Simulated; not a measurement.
## What DFT gives for NaZnAs

```
As Zn Na
1.0
     4.37774    0.00000    0.00000
     0.00000    4.37774    0.00000
     0.00000    0.00000    7.06663
As Zn Na
2 2 2
Cartesian
  1.0944 1.0944 1.5152
  3.2833 3.2833 5.5515
  3.2833 1.0944 0.0000
  1.0944 3.2833 0.0000
  1.0944 1.0944 4.4554
  3.2833 3.2833 2.6113
```

Level: r2SCAN, no spin polarisation; 500 eV; 6×6×4 Γ-centred mesh; gaussian occupations (width 0.118 eV); the program, fixed geometry.

(1) Where is the largest force?

(2) What is the character of the valence top and the conduction bottom?

(3) What do density and ELF say about some of the short contacts?

(4) Which element gives electrons and which takes them?

(5) What is the band gap?

(6) What is the formation energy?

(7) Is the cell too large or too small?

Origin: a known structure type with other elements, at an estimated volume, so it need not be a known compound.

## Answers

(1) The largest is on As1 (and as large on other atoms): 0.44 eV/Å, components (0.00, 0.00, -0.44). It makes 55° with the line to a nearest neighbour, Zn3 at 2.66 Å.

(2) Within 0.7 eV of the edges, the states project mainly on As p (93 %) below the gap and on Zn s (71 %) above it.

(3) As–Zn at 2.66 Å: least valence density 0.30 e/Å³ and ELF 0.36 there. As–Na at 2.94 Å: least valence density 0.10 e/Å³ and ELF 0.03 there, a closed-shell (ionic or weak) contact. Zn–Zn at 3.10 Å: least valence density 0.13 e/Å³ and ELF 0.22 there. Both are smooth PAW fields, read partly inside the augmentation spheres.

(4) Bader charges in e: Na +0.84, Zn +0.52, As -1.36. In the mean Na gives up most and As takes most.

(5) The gap is 0.55 eV, direct at the points sampled. A semilocal functional usually gives too small a gap.

(6) -0.48 eV an atom against the elements' usual phases (free molecules for gases, crystals otherwise, with no correction for O₂ or N₂), so it is bound against them; other compounds may still compete. Relaxing would lower it.

(7) The pressure is -4.6 GPa (compression positive), so with the atoms held at these fractions the cell would first shrink. The principal stresses -5.5, -5.5, -2.7 GPa differ, so its shape would change too.

Run time: the run behind this (6 atoms in its input) took 83 s of wall time on one thread (processor not recorded). The program was a development build.
